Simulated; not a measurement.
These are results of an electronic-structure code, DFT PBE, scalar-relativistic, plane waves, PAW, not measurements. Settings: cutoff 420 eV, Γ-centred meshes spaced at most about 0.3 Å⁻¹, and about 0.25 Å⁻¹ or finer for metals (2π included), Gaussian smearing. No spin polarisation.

Each guess is relaxed in cell and atoms at zero pressure, on a coarse mesh first where it starts far from rest and then on a converged one. The steps can't lower the symmetry of the start, but it can rise. Energies are static (0 K, no zero-point motion).

Two unrelaxed guesses for Te2O:

A.

```cif
data_structure
_symmetry_space_group_name_H-M 'P4_2/mnm'
_symmetry_Int_Tables_number 136
_cell_length_a 6.1706
_cell_length_b 6.1706
_cell_length_c 3.9698
_cell_angle_alpha 90.000
_cell_angle_beta 90.000
_cell_angle_gamma 90.000
_cell_volume 151.16
loop_
_atom_site_label
_atom_site_type_symbol
_atom_site_symmetry_multiplicity
_atom_site_Wyckoff_symbol
_atom_site_fract_x
_atom_site_fract_y
_atom_site_fract_z
_atom_site_occupancy
Te1 Te 4 g 0.69568 0.69568 0.50000 1
O1 O 2 b 0.50000 0.50000 0.00000 1
```

B.

```cif
data_structure
_symmetry_space_group_name_H-M 'P6/mmm'
_symmetry_Int_Tables_number 191
_cell_length_a 3.8451
_cell_length_b 3.8451
_cell_length_c 7.0886
_cell_angle_alpha 90.000
_cell_angle_beta 90.000
_cell_angle_gamma 120.000
_cell_volume 90.76
loop_
_atom_site_label
_atom_site_type_symbol
_atom_site_symmetry_multiplicity
_atom_site_Wyckoff_symbol
_atom_site_fract_x
_atom_site_fract_y
_atom_site_fract_z
_atom_site_occupancy
Te1 Te 2 e 0.00000 0.00000 0.25988 1
O1 O 1 a 0.00000 0.00000 0.00000 1
```

**Question.** Where do they end, and which end is lower?

**Answer.** B ends lower, by 88 meV/atom. A: P4_2/mnm at 25.2 Å³/atom → P4_2/mnm at 25.3 Å³/atom; B: P6/mmm at 30.3 Å³/atom → P6/mmm at 23.6 Å³/atom. Counting O atoms around Te (those within 1.25 times the shortest such distance or 1.15 times the sum of covalent radii, 1.27 where that leaves under three), the end of A and the end of B both have Te 1. The end of A holds Te–Te chains (shortest 3.03 Å); in the end of B the shortest Te–Te distance is 3.13 Å, near bonding range too. End of A. Conventional cell: a = 7.082 Å, c = 3.031 Å. Te has 1 O at 2.02 Å and 2 Te at 3.03 Å; around O lie 2 Te at 2.02 Å. End of B. Conventional cell: a = 3.370 Å, c = 7.204 Å. Te has 1 O at 2.04 Å; O is surrounded by 2 Te at 2.04 Å.

Ends held by symmetry can be saddle points. Neither end is the lowest form computed: that has space group P4/nmm (No. 129) and lies 199 meV/atom below the better end. No dispersion correction is applied, so the spacing and binding between layers, chains or molecules are poorly described (P4_2/mnm), and this can change margins and order among such cells. These runs have no spin–orbit coupling, which can matter for Te. Some types were kept out of the candidates beforehand, so the set may lack a known form.
